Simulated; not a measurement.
input.yaml

```yaml
crystal:
  lattice:
    - [3.3724874398, 0.0, 0.0]
    - [-1.6862437199, 2.9206597968, 0.0]
    - [0.0, 0.0, 10.8357196794]
  atoms:
    - { symbol: Lu, position: [0.0, 0.0, 0.0] }
    - { symbol: Lu, position: [1.0, 0.0, 0.5] }
    - { symbol: Lu, position: [0.3333333333, 0.6666666667, 0.25] }
    - { symbol: Lu, position: [0.6666666667, 0.3333333333, 0.75] }
hamiltonian:
  xc: lda
  pseudopotentials:
    kind: paw
    paw:
      Lu: "pseudopotentials/Lu.paw"
basis:
  ecutwfc: 420
  fft_grid_basis: typed
kpoints:
  mp_grid: { grid: [12, 12, 4], shift: [0, 0, 0] }
magnetization:
  spin_polarized: false
scf:
  occupations: { method: fermi_dirac, width: 0.1 }
  lower_state_search: "off"
output:
  stress: true
```

Terminal output

```
Warning: the record states the generating functional pbe (its physics header spells it `PBE`), which answers neither for hamiltonian.xc's functional nor for the lda family's — results may be inconsistent (PPs are generated against a specific XC)
Engine: dft, aarch64-unknown-linux-gnu
Pseudopotentials: kind: paw
Pseudopotential: Lu, paw, valence charge 25, recommended cutoff 420 eV (normal) 
Functional definition: SPW92
  exchange = slater_x
  correlation = pw_c
Crystal: 4 atoms, lattice volume = 106.731 Å³
Basis set: ecut = 420 eV, 2125 PW (Γ)
Bands: 60, of which v1, the nominal top of the filled ones, is band 50 counted from 1 (49 counted from 0)
Symmetry: 24 space group operations
Space group: P63/mmc (ITA 194), of the structure as read, at distance tolerance 4.7e-5 Å
k-points: 57 of 576
Non-local potential: Lu, projectors of the file, l = 0: 3, l = 1: 2, l = 2: 2, l = 3: 3
PAW form: soft (Blöchl's): semilocal exchange-correlation on the pseudo side does not see the compensation charge
PAW frozen core: Lu, regenerated for the run's functional, and the local potential with it (the file was generated under x = pbe(κ = 0.804, μ = 0.2195149727645171), c = pbe(β = 0.06672455060314922))
PAW one-centre angular grid: Lu, 590 points (default); XC on 64 Gauss nodes
Initial density: superposition of atomic densities (neutral atoms: chi_scale 0, normalization atom), corrected by the library's trained network
Initial wavefunctions: pseudopotential atomic-orbital guess
Functional: x = slater, c = lda
SCF iter   1: F=—  HF=-57972.022021 eV  |F-HF|=—  |Δ(HF+E_count)|=         —  Δρ=3.96e-3  dr2=7.70e-3  ethr=1.77e-3  ⟨swp⟩=6.6  Hψ=13433  notcnv=0
SCF iter   2: F=—  HF=-57972.013574 eV  |F-HF|=—  |Δ(HF+E_count)|=   8.45e-3  Δρ=2.91e-3  dr2=4.80e-3  ethr=7.70e-6  ⟨swp⟩=3.3  Hψ=9852  notcnv=0
SCF iter   3: F=—  HF=-57972.012048 eV  |F-HF|=—  |Δ(HF+E_count)|=   1.53e-3  Δρ=1.84e-3  dr2=1.92e-3  ethr=4.80e-6  ⟨swp⟩=3.2  Hψ=8287  notcnv=0
SCF iter   4: F=—  HF=-57972.012166 eV  |F-HF|=—  |Δ(HF+E_count)|=   1.18e-4  Δρ=6.43e-4  dr2=3.31e-4  ethr=1.92e-6  ⟨swp⟩=1.5  Hψ=4631  notcnv=0
SCF iter   5: F=—  HF=-57972.012155 eV  |F-HF|=—  |Δ(HF+E_count)|=   1.15e-5  Δρ=1.30e-4  dr2=2.44e-5  ethr=3.31e-7  ⟨swp⟩=2.1  Hψ=5899  notcnv=0
SCF iter   6: F=—  HF=-57972.012154 eV  |F-HF|=—  |Δ(HF+E_count)|=   1.02e-6  Δρ=8.28e-5  dr2=6.13e-6  ethr=2.44e-8  ⟨swp⟩=3.2  Hψ=8533  notcnv=0
SCF iter   7: F=—  HF=-57972.012146 eV  |F-HF|=—  |Δ(HF+E_count)|=   7.76e-6  Δρ=2.14e-5  dr2=2.40e-7  ethr=6.13e-9  ⟨swp⟩=3.0  Hψ=8466  notcnv=0
SCF iter   8: F=—  HF=-57972.012146 eV  |F-HF|=—  |Δ(HF+E_count)|=   9.27e-8  Δρ=6.75e-6  dr2=2.96e-8  ethr=1.00e-10  ⟨swp⟩=6.3  Hψ=18246  notcnv=0
SCF iter   9: F=-57972.012146 eV  HF=-57972.012146 eV  |F-HF|=2.04e-9  |Δ(HF+E_count)|=   1.60e-7  Δρ=1.89e-6  dr2=2.35e-9  ethr=2.96e-11  ⟨swp⟩=6.8  Hψ=18044  notcnv=0
SCF 1 converged in 9 iterations: F = -57972.012146 eV  dr2 = 2.35e-9
SCF converged after 9 iterations
Free energy (F): -57972.012146 eV
Harris-Foulkes:  -57972.012146 eV  (|F-HF|=2.04e-9)
Internal energy: -57971.834141 eV  (E = F + TS)
E sigma→0 (E₀):  -57971.923143 eV
Entropy (-TS):   -0.178005 eV (-44.501 meV/atom)
Fermi energy:    14.839522 eV
--- Per-component energies (eV) ---
  E_band       = 105.650471
  E_kinetic    = 1681.679039
  E_local      = -26141.184082  (includes V_loc(G=0)·N_el)
  E_nonlocal   = 2353.809934
  E_hartree    = 10934.890635
  E_xc         = -865.504341
  E_vxc        = -1031.514928  (∫ρ·V_xc dr)
  E_paw        = -28548.147569  (= ΣΔE_a)
  E_vpaw       = 1373.072339  (= ΣTr[D̂ρ^β])
  E_aug_tail   = 0.000112  (compensation charges beyond the density's cutoff)
  E_ewald      = -17396.652408
  E_core_change = 9.274539  (= ΣΔE_core)
  E_smearing   = -0.178005  (= −TS)
  E_closure    = -0.000000  (closes the sum)
  Σ components = -57972.012146   (vs F -57972.012146, Δ=0.00e0)
--- Stress (GPa, compression-positive) ---
       -1.920616       0.000000       0.000000
        0.000000      -1.920616      -0.000000
        0.000000      -0.000000      -1.872873
  P = ⅓ Tr σ = -1.9047 GPa (-19.047 kbar)
```

The run behind this (4 atoms in its input) took 12 s (wall time) on 2 threads of Arm Neoverse V1. The host was shared, so the time is rough. The program was a development build.
